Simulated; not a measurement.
Rb2S in the antifluorite structure, relaxed with r2SCAN in a plane-wave code. Space group Fm-3m (No. 225), cubic; a = 7.769 Å in the conventional setting, 39.08 Å³ an atom. Around S lie 8 Rb at 3.36 Å; around Rb lie 4 S at 3.36 Å.

The axes x, y and z are those of this cell:
```xyz
3
Lattice="0.0000 3.8845 3.8845 3.8845 0.0000 3.8845 3.8845 3.8845 0.0000" Properties=species:S:1:pos:R:3 pbc="T T T"
S     0.0000    0.0000    0.0000
Rb    1.9422    1.9422    1.9422
Rb    5.8267    5.8267    5.8267
```

Unstrained: The PBE gap is indirect, 2.015 eV (X to Γ), below the direct gap of 2.387 eV at Γ. r2SCAN gives an indirect gap of 2.361 eV, from X to Γ; the least direct gap is 2.732 eV at Γ. HSE06 gives an indirect gap of 2.917 eV, from X to Γ; the least direct gap is 3.295 eV at Γ. Meshes: PBE 6×6×6, r2SCAN 6×6×6, HSE06 4×4×4. Strains are changes of length per length, and xy shears are angles. After each strain the atoms were relaxed again with r2SCAN within the symmetry that the strain leaves, so tilts or polar shifts that break it weren't tested; points keep the names that they have in the unstrained zone. (Simulation; spin polarisation is off.)

Q: One strain changed the r2SCAN stress by xx -0.69, yy -0.69, zz +0.04 GPa (compression positive) and the gap by -0.082 eV (PBE), -0.077 eV (r2SCAN), -0.090 eV (HSE06). Which kind of strain was it, and roughly how large?

A: Epitaxial +2.22 % in the xy plane, free normal strain -1.74 %. The pattern of the stress gives the kind; the size needs the stiffness, so it is an estimate.

Q: One strain changed the r2SCAN stress by xx +0.29, yy +0.29, zz +0.71 GPa (compression positive) and the gap by +0.035 eV (PBE), +0.035 eV (r2SCAN), +0.040 eV (HSE06). Which kind of strain was it, and roughly how large?

A: Uniaxial -2.31 % along z, other directions held. The pattern of the stress gives the kind; the size needs the stiffness, so it is an estimate.

Q: Estimate what xy shear, engineering strain (angle) -0.34 % does to the gap.

A: PBE: the gap goes from 2.015 to 2.014 eV (-0.001 eV). r2SCAN: the gap goes from 2.361 to 2.360 eV (-0.001 eV). HSE06: the gap goes from 2.917 to 2.916 eV (-0.001 eV). The r2SCAN energy rises by 0.0 meV an atom.

The meshes of the hybrids are coarse, so their gaps aren't converged to the digits shown.

Time and hardware: 15 timed runs behind this (inputs of 3 atoms) needed 1.2 to 62 s of wall time each (median 4.7 s), on 2 to 4 threads of Intel Xeon Platinum 8375C (Ice Lake), where recorded. Of these: PBE single point (3 runs), 1.2 to 1.8 s each on 4 threads; PBE band structure, 2.6 s on 2 threads; r2SCAN single point (4 runs), 2.9 to 4.7 s each on 2 to 4 threads; PBE relaxation, 5.7 s on 2 threads; r2SCAN relaxation, 14 s on 2 threads; HSE06 single point (4 runs), 24 to 62 s each on 2 to 4 threads. The times give a sense of scale, and aren't a controlled comparison. Some hosts were shared, so the times are rough. The program was a development build.
